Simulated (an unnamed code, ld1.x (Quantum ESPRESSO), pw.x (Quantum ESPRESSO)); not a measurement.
**lithium: does the RRKJ potential hold in the solid?**

* Element: Li (Z = 3)
* Generator: ld1.x (Quantum ESPRESSO) 7.5
* Type: norm-conserving RRKJ (Kleinman–Bylander form)
* Functional: PBE
* Relativity: scalar-relativistic
* Frozen core: [He]
* Valence charge: 1
* Reference configuration: 2s0.75 2p0.25
* Partial waves: 2p (bound): rc 4.20 bohr; 3d channel at -0.1 Ry: rc 3.80 bohr; 2s (bound): rc 3.00 bohr
* Local potential: the s channel
* Core correction: Bessel-smoothed model core, default radius (core density twice the valence density)

Crystal test: fcc Li in pw.x 7.5, no spin, 13³ k-points, Fermi–Dirac smearing 0.01 Ry, cutoffs 50/200 Ry. The reference is all-electron LAPW (unnamed code) with the same functional, mesh and smearing; V0 and B0 come from Birch–Murnaghan fits to the pressures at five volumes. Errors are pseudo minus all-electron; Δ is the rms difference of the E(V) curves that follow from these fits, minima aligned, over ±6 % about the mean V0. Mesh and smearing are coarse, so the numbers serve the comparison and aren't converged zero-temperature values; the lattice is a test structure that the element need not adopt.

All-electron: a0 = 4.329 Å (V0 = 20.28 Å³/atom), B0 = 13.7 GPa.

**Question.** How far does the potential miss the all-electron equation of state?

**Answer.** mean pressure error (GPa): -0.72. The pressure does not cross zero within the volumes sampled, so no fit is given. The largest radius (4.20 bohr) exceeds half the bond length (2.90 bohr), so the spheres overlap, which is one possible source of error among others. This is a poor potential for the solid.

```tsv
V (Å³/atom)	P all-electron (GPa)	P pseudo (GPa)
19.331	0.71	-0.17
19.839	0.31	-0.48
20.348	-0.05	-0.76
20.857	-0.37	-1.01
21.365	-0.66	-1.24
```

**Question.** At the middle volume, how do free energy and pressure move when the wave cutoff is lowered (ecutrho kept at four times it)?

**Answer.**

```
cutoff (Ry)  shift of F (meV/atom)  shift of P (GPa)
         22                   +0.3             +0.01
         30                   +0.1             +0.00
         40                   +0.1             +0.00
```

The run at the middle volume (84 k-points, 5 iterations) took about 5.5 s on one core of a shared host (Neoverse-V1, 32 threads, 247 GiB, load 27).
